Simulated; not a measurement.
Method: DFT PBE, scalar-relativistic, plane waves, PAW. Settings: cutoff 420 eV, Γ-centred meshes spaced at most about 0.3 Å⁻¹, and about 0.25 Å⁻¹ or finer for metals (2π included), Gaussian smearing. No spin polarisation.

All energies are static (0 K, no zero-point motion).

Compare these two cells of Sc₂Ga₅As, each relaxed at this level.

A.

```xyz
8
Lattice="3.9006 0.0000 0.0000 0.0000 3.9006 0.0000 0.0000 0.0000 9.4461" Properties=species:S:1:pos:R:3 pbc="T T T"
Sc    1.9503    1.9503    4.7230
Sc    0.0000    0.0000    0.0000
Ga    0.0000    1.9503    7.1760
Ga    1.9503    0.0000    7.1760
Ga    1.9503    1.9503    0.0000
Ga    0.0000    1.9503    2.2701
Ga    1.9503    0.0000    2.2701
As    0.0000    0.0000    4.7230
```

B.

```xyz
8
Lattice="4.0599 0.0000 0.0000 0.0000 4.0599 0.0000 0.0000 0.0000 8.6912" Properties=species:S:1:pos:R:3 pbc="T T T"
Sc    0.0000    0.0000    4.3456
Sc    0.0000    0.0000    0.0000
Ga    0.0000    2.0299    6.4324
Ga    2.0299    0.0000    6.4324
Ga    2.0299    2.0299    4.3456
Ga    0.0000    2.0299    2.2588
Ga    2.0299    0.0000    2.2588
As    2.0299    2.0299    0.0000
```

Question: Which arrangement of the elements on these sites is preferred, and by what margin?

Answer: B is lower, by 13 meV/atom. The two share one framework of sites and differ in which element sits where. A has space group P4/mmm (No. 123), 18.0 Å³/atom and no gap on its mesh; B has space group P4/mmm (No. 123), 17.9 Å³/atom and no gap. Counting Ga or Sc atoms around As (for each partner element, those within 1.25 times its shortest distance or 1.15 times the sum of covalent radii, where it is the nearest in units of that sum or under 1.3; a plus sign parts groups by distance over the sum of covalent radii), A has As 4 and B has As 4+8. Both come from invented guesses. The lowest form computed isn't among them: it has space group P4/nmm (No. 129), 18.4 Å³/atom and lies 20 meV/atom below the best shown.

The k mesh leaves some 4 meV/atom of noise in the energy of each metallic cell.
